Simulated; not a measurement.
## CaF2 with vanadium replacing Ca — gradients and hyperfine constants around a point defect

Defect: vanadium replacing Ca, cell charge +1, 24 atoms; a supercell of CaF2 (fluorite type, Fm-3m) built from a measured structure from the Crystallography Open Database (COD), with the ions relaxed around the defect (PBE).

Space group Fm-3m (No. 225); a = 10.9240 Å.

| site | Wyckoff | site symmetry | x | y | z |
| --- | --- | --- | --- | --- | --- |
| V | 4a | m-3m | 0.0000 | 0.0000 | 0.0000 |
| Ca2 | 24d | m.mm | 0.2500 | 0.2500 | 0.0000 |
| Ca8 | 4b | m-3m | 0.5000 | 0.5000 | 0.5000 |
| F9 | 32f | .3m | 0.1137 | 0.1137 | 0.1137 |
| F12 | 32f | .3m | 0.6283 | 0.3717 | 0.3717 |

One atom of each set is listed; the run and its k-mesh use a cell of 24 atoms with edges of 7.72, 7.72, 7.72 Å.

Level of theory: DFT, r2SCAN, plane waves and PAW, scalar-relativistic, collinear spin, 500 eV cutoff, Γ-centred 3×3×3 k-points, Fermi–Dirac smearing 0.01 eV, cell charge +1. Start moments as typed (μB): 2 on each V, none on the rest.

Conventions: |V_zz| ≥ |V_yy| ≥ |V_xx|, η = (V_xx − V_yy)/V_zz, C_Q = eQV_zz/h.

Moments used: Q(51V) = -52.00 mb; Q(43Ca) = -40.80 mb. A dash for C_Q marks nuclei without such a moment.

A_iso = (2μ₀/3) g_e μB g_N μN ρ_s(0)/(2S h), the Fermi-contact part, from the all-electron spin density at the nucleus; none is given for heavy atoms that carry spin.

Q: What gradients do the nuclei at and around the defect feel?

A: The cell carries 2 unpaired electrons (S = 1).

```tsv
site	atoms alike	distance (Å)	to the next image (Å)	V_zz (10²¹ V/m²)	η	C_Q (MHz)	m (μB)	A_iso (MHz)
V	1	0.00	7.72	0.00	–	0	1.70	-152.9 (51V)
F9	8	2.15	6.10	6.29	0.00	–	0.00	2.8 (19F)
Ca2	6	3.86	3.86	-1.28	0.09	1.27	0.00	-0.5 (43Ca)
F12	8	4.52	4.52	0.66	0.00	–	0.00	-0.2 (19F)
Ca8	1	5.46	5.46	0.00	–	0	0.00	0.0 (43Ca)
```

In the pure host every site is cubic and has no gradient, so all of these come from the defect and its images.

The impurity has 8 F at 2.15 Å.

The defect repeats with the cell of 24 atoms, so it feels its images. Ca2, F12 and Ca8 lie about as near to a second image as to the first, so V_zz and η there (zeros too) aren't those beside a lone defect. The relaxation keeps the site symmetry m-3m of the start, so the impurity can't leave its site; a start off the site could end lower. A uniform background compensates the cell's charge. The program didn't check the stability of this electronic state in full, so a lower one may lie near. Semilocal functionals spread defect spins too far and underestimate core polarisation. Measured constants also hold orbital terms, which on transition-metal ions can be as large as the contact part and opposite in sign.

Run time: the run behind this (24 atoms in its input) took 1.8 min of wall time on one thread of Arm Neoverse V2. The command was `dft run input.yaml --threads 1 --pin off --max-ram 3072MiB --backend cpu --events-out ev --progress --plain --runs-dir out`. The machine was shared with other jobs. The program was a development build.
